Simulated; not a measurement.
## YN (CsCl-type structure)

Method: r²SCAN, scalar-relativistic; no spin polarisation; PAW, 500 eV, 12×12×12 k-mesh, Gaussian smearing of 0.05 eV; PAW files: the program's generated set soft_2.

```
Y N
1.0
     2.98077    0.00000    0.00000
     0.00000    2.98077    0.00000
     0.00000    0.00000    2.98077
Y N
1 1
Cartesian
  0.0000 0.0000 0.0000
  1.4904 1.4904 1.4904
```

This is a trial structure; measured cells of the compound in the Crystallography Open Database are in space group Fm-3m (rock salt).

Cell and atoms are those of this level's equilibrium.

The cell has space group Pm-3m (read at 0.01 Å). In it the stress is 0.13, 0.13, 0.13, 0.00, 0.00, 0.00 GPa and the largest force component 0.000 eV/Å. Each change below starts from this cell, without further relaxation. Stress is in GPa, positive in compression, in the order xx, yy, zz, yz, xz, xy; energies are counted from the cell above and are free energies with the smearing's entropy, which match forces and stress in a metal.

What happens when atom 1 (Y) is moved by 0.20 Å along x?

The energy changes by -34.9 meV per cell, and the force on it along the shift is 0.218 eV/Å (−F/u = -1.09 eV/Å²). Stress: 1.17, 2.05, 2.05, 0.00, 0.00, 0.00.
| atom | Fx (eV/Å) | Fy | Fz |
| --- | --- | --- | --- |
| Y1 | 0.218 | 0.000 | 0.000 |
| N2 | -0.218 | 0.000 | 0.000 |

What stress follows from an engineering strain of 2 % in yz, atoms carried along?

0.25, 0.16, 0.16, 1.51, 0.00, 0.00 GPa; the energy changes by -2.5 meV per cell.
The stress changes with the wrong sign for a stable crystal (a clamped-atom constant of about -76 GPa), so the cell is unstable against this strain on this mesh; in a metal a finer mesh can change the sign.

All atoms and the cell are disturbed at random:
```
CELL_PARAMETERS angstrom
3.01224 -0.02991 0.00643
-0.02991 2.98248 -0.02042
0.00643 -0.02042 2.97538
ATOMIC_POSITIONS crystal
Y 0.01143 0.00483 0.99800
N 0.48857 0.49517 0.50200
```
Give the energy change, the stress and the forces.

-5.3 meV per cell; stress -5.11, 0.27, 1.73, -1.12, 0.33, -1.39 GPa.
| atom | Fx (eV/Å) | Fy | Fz |
| --- | --- | --- | --- |
| Y1 | 0.153 | 0.065 | -0.029 |
| N2 | -0.153 | -0.065 | 0.029 |

A displaced or strained copy of the relaxed cell lay 17.5 meV/atom lower, so the structure isn't a true minimum at this level.

Cost: 4 timed runs behind this (r2SCAN single point; inputs of 2 atoms) took 7.3 to 33 s of wall time each, on 2 threads of Arm Neoverse V1. Launch command: `dft run input.yaml --threads 2 --pin off --max-ram 2662MiB --backend cpu --events-out ev --progress --plain --runs-dir out`. The hosts were shared, and the program was a development build.
